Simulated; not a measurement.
Input

```yaml
crystal:
  lattice:
    - [0.0, 2.56970995, 2.56970995]
    - [2.56970995, 0.0, 2.56970995]
    - [2.56970995, 2.56970995, 0.0]
  atoms:
    - { symbol: "Y", position: [0.0, 0.0, 0.0] }
hamiltonian:
  xc: rpbe
  pseudopotentials:
    kind: paw
    paw:
      "Y": "pseudopotentials/Y.paw"
basis:
  ecutwfc: 420
  fft_grid_basis: typed
kpoints:
  mp_grid: { grid: [17, 17, 17], shift: [0, 0, 0] }
magnetization:
  spin_polarized: false
scf:
  occupations: { method: fermi_dirac, width: 0.1 }
```

Output

```
Engine: dft, x86_64-unknown-linux-gnu
Pseudopotentials: kind: paw
Pseudopotential: Y, paw, valence charge 11, recommended cutoff 420 eV (normal) 
Functional definition: RPBE
  parameter kappa = 0.804
  parameter beta = 0.06672455060314922
  exchange = rpbe_x(kappa = kappa, mu = beta*pi^2/3)
  correlation = pbe_c(beta = beta)
Crystal: 1 atoms, lattice volume = 33.938 Å³
Basis set: ecut = 420 eV, 645 PW (Γ)
Bands: 10, of which v1, the nominal top of the filled ones, is band 6 counted from 1 (5 counted from 0)
Symmetry: 48 space group operations
Space group: Fm-3m (ITA 225), of the structure as read, at distance tolerance 3.2e-5 Å
k-points: 165 of 4913
Non-local potential: Y, projectors of the file, l = 0: 3, l = 1: 2, l = 2: 2, l = 3: 1
PAW form: soft (Blöchl's): semilocal exchange-correlation on the pseudo side does not see the compensation charge
PAW frozen core: Y, regenerated for the run's functional, and the local potential with it (the file was generated under x = pbe(κ = 0.804, μ = 0.2195149727645171), c = pbe(β = 0.06672455060314922))
PAW one-centre angular grid: Y, 590 points (default); XC on 64 Gauss nodes
Initial density: superposition of atomic densities (neutral atoms: chi_scale 0, normalization atom), corrected by the library's trained network
Initial wavefunctions: pseudopotential atomic-orbital guess
Functional: x = rpbe, c = pbe(β = 0.06672455060314922)
SCF iter   1: F=—  HF=-3855.459639 eV  |F-HF|=—  |Δ(HF+E_count)|=         —  Δρ=2.45e-3  dr2=1.02e-3  ethr=1.77e-3  ⟨swp⟩=5.0  Hψ=9259  notcnv=0
SCF iter   2: F=—  HF=-3855.460207 eV  |F-HF|=—  |Δ(HF+E_count)|=   5.68e-4  Δρ=1.50e-3  dr2=4.61e-4  ethr=9.31e-6  ⟨swp⟩=2.7  Hψ=3922  notcnv=0
SCF iter   3: F=—  HF=-3855.460520 eV  |F-HF|=—  |Δ(HF+E_count)|=   3.13e-4  Δρ=3.33e-4  dr2=3.80e-5  ethr=4.19e-6  ⟨swp⟩=3.0  Hψ=2846  notcnv=0
SCF iter   4: F=—  HF=-3855.460504 eV  |F-HF|=—  |Δ(HF+E_count)|=   1.62e-5  Δρ=1.07e-4  dr2=1.95e-6  ethr=3.45e-7  ⟨swp⟩=2.6  Hψ=2619  notcnv=0
SCF iter   5: F=—  HF=-3855.460504 eV  |F-HF|=—  |Δ(HF+E_count)|=   1.40e-7  Δρ=2.70e-5  dr2=2.65e-7  ethr=1.78e-8  ⟨swp⟩=2.2  Hψ=2627  notcnv=0
SCF iter   6: F=-3855.460504 eV  HF=-3855.460504 eV  |F-HF|=9.54e-9  |Δ(HF+E_count)|=   1.11e-7  Δρ=6.26e-6  dr2=1.30e-8  ethr=9.09e-10  ⟨swp⟩=2.0  Hψ=3217  notcnv=0
SCF 1 converged in 6 iterations: F = -3855.460504 eV  dr2 = 1.30e-8
SCF converged after 6 iterations
Free energy (F): -3855.460504 eV
Harris-Foulkes:  -3855.460504 eV  (|F-HF|=9.54e-9)
Internal energy: -3855.402003 eV  (E = F + TS)
E sigma→0 (E₀):  -3855.431254 eV
Entropy (-TS):   -0.058501 eV (-58.501 meV/atom)
Fermi energy:    9.123302 eV
--- Per-component energies (eV) ---
  E_band       = -125.418169
  E_kinetic    = 304.026477
  E_local      = -625.348792  (includes V_loc(G=0)·N_el)
  E_nonlocal   = 49.229263
  E_hartree    = 198.643591
  E_xc         = -173.102115
  E_vxc        = -198.190482  (∫ρ·V_xc dr)
  E_paw        = -2831.602577  (= ΣΔE_a)
  E_vpaw       = -52.418899  (= ΣTr[D̂ρ^β])
  E_aug_tail   = 0.000004  (compensation charges beyond the density's cutoff)
  E_ewald      = -777.175942
  E_core_change = -0.071913  (= ΣΔE_core)
  E_smearing   = -0.058501  (= −TS)
  E_closure    = 0.000000  (closes the sum)
  Σ components = -3855.460504   (vs F -3855.460504, Δ=0.00e0)
```

The run behind this took 0.71 s on 2 threads of Intel Xeon 6975P-C (Granite Rapids). The host was shared, so the time is rough. The program was a development build.
